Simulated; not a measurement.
The calculation used DFT PBE, scalar-relativistic, plane waves, PAW. Settings: cutoff 420 eV, Γ-centred meshes spaced at most about 0.3 Å⁻¹, and about 0.25 Å⁻¹ or finer for metals (2π included), Gaussian smearing. No spin polarisation.

These are static total energies at zero pressure.

Two relaxed structures of SiSn2:

A.

```cif
data_structure
_symmetry_space_group_name_H-M 'P-3m1'
_symmetry_Int_Tables_number 164
_cell_length_a 3.6098
_cell_length_b 3.6098
_cell_length_c 13.3965
_cell_angle_alpha 90.000
_cell_angle_beta 90.000
_cell_angle_gamma 120.000
_cell_volume 151.18
loop_
_atom_site_label
_atom_site_type_symbol
_atom_site_symmetry_multiplicity
_atom_site_Wyckoff_symbol
_atom_site_fract_x
_atom_site_fract_y
_atom_site_fract_z
_atom_site_occupancy
Si1 Si 2 d 0.33333 0.66667 0.45911 1
Sn1 Sn 2 d 0.33333 0.66667 0.09613 1
Sn2 Sn 2 d 0.33333 0.66667 0.70238 1
```

B.

```cif
data_structure
_symmetry_space_group_name_H-M 'Pnnm'
_symmetry_Int_Tables_number 58
_cell_length_a 5.6424
_cell_length_b 6.9120
_cell_length_c 4.0599
_cell_angle_alpha 90.000
_cell_angle_beta 90.000
_cell_angle_gamma 90.000
_cell_volume 158.34
loop_
_atom_site_label
_atom_site_type_symbol
_atom_site_symmetry_multiplicity
_atom_site_Wyckoff_symbol
_atom_site_fract_x
_atom_site_fract_y
_atom_site_fract_z
_atom_site_occupancy
Si1 Si 2 a 0.00000 0.00000 0.00000 1
Sn1 Sn 4 g 0.20928 0.36462 0.00000 1
```

**Question.** Which is lower in energy, and by how much?

**Answer.** A is lower, by 42 meV/atom. A has space group P-3m1 (No. 164), 25.2 Å³/atom and no gap on its mesh; B has the marcasite type, space group Pnnm (No. 58), 26.4 Å³/atom and no gap. Counting Si atoms around Sn (those within 1.25 times the shortest such distance or 1.15 times the sum of covalent radii; the shortest distance is added where it is long for a bond; a slash parts the counts of unlike sites), A has Sn 4 from 3.0 Å/1+6 from 4.9 Å and B has Sn 3. The denser one is the lower, and pressure would at first widen the difference. Even the lower one lies +0.19 eV/atom against the reference forms of the elements (uncorrected), so neither is stable at this level. In A, Si is surrounded by 3 Si at 2.35 Å, 3 Sn at 3.00 Å and 1 Sn at 3.26 Å; Sn on its first site has 6 Sn at 3.31–3.41 Å and 6 Sn at 3.61 Å; Sn on its second site has 3 Si at 3.00 Å, 1 Si at 3.26 Å and 9 Sn at 3.41–3.61 Å. In B, around Si lie 6 Sn at 2.77–2.78 Å; around Sn lie 3 Si at 2.77–2.78 Å and 1 Sn at 3.01 Å. Both come from invented guesses. The lowest form computed isn't among them: it has Si and Sn ordered on diamond sites, space group P-3m1 (No. 164), 30.7 Å³/atom and lies 79 meV/atom below the best shown.

Cells relaxed within their symmetry can be saddle points. Some structure types and database cells were kept out of the candidates from the start, so a known form may be missing.
